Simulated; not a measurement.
Single point with r2SCAN, no spin polarisation. Cutoff 500 eV, PAW datasets, 5×5×5 Γ-centred k mesh, methfessel-paxton filling (width 0.0619 eV).

Computed maps in the lattice plane spanned by b (left to right, 7.09 Å, 21 points from zero) and c (bottom to top, 7.09 Å, 21 points from zero), 60° apart, at height 0.765 along a. The fields are smooth PAW ones with compensation charges, not the true ones near nuclei.

Valence density. Digits on a logarithmic scale: 0 up to 0.03 e/Å³, each further digit a factor of 1.6, 9 from 1.3 e/Å³ up:
```
345654321112344321112
357887531013577653101
358999753113689986311
358988975213699998631
247980997422589999852
125898997521379999963
113579997531147999974
101356776531024789874
100123454321001356653
111111222211111123332
223321000001233221111
245553200002355542101
357776420002467775311
358999752002579997532
358999974202479999753
347980996311369808974
446898997521257988985
444689997531135899986
444467887531013578875
444444555421001245554
344443333221111123333
```

ELF. Ten even steps from '0' (0.01) to '9' (0.90):
```
035653000000366300000
268888620002799972000
489889983003899998300
389955998202898689820
079962799700798018970
039997799820399506993
006999999950069988996
000589999850006999996
000026777620000378873
000000133100000002320
025520000000255200000
278985100001689872000
489999730003799998300
289999973003799999820
169977997101799779960
038852799500699725983
115885799820289965885
101688999950059999886
111158999850006999985
101013688720000378863
011110124200000003420
```

Question: The cell is Rb₂PdCl₆. Which atoms lie within 0.2 Å of this plane, and where (fractions of b and c)?

Answer: Cl at (0.23, 0.23), Cl at (0.23, 0.77), Cl at (0.77, 0.23), Rb at (0.75, 0.75). The whole cell:
```
Pd Cl Rb
1.0
     0.00000    5.01691    5.01691
     5.01691    0.00000    5.01691
     5.01691    5.01691    0.00000
Pd Cl Rb
1 6 2
Direct
  0.00000 0.00000 0.00000
  0.76500 0.23500 0.23500
  0.23500 0.76500 0.23500
  0.23500 0.76500 0.76500
  0.76500 0.23500 0.76500
  0.23500 0.23500 0.76500
  0.76500 0.76500 0.23500
  0.25000 0.25000 0.25000
  0.75000 0.75000 0.75000
```

Origin: a known structure type with other elements, at an estimated volume, so it need not be a known compound.

Timing: the run behind this (9 atoms in its input) took 59 s (wall time) on one thread (processor not recorded). The program was a development build.
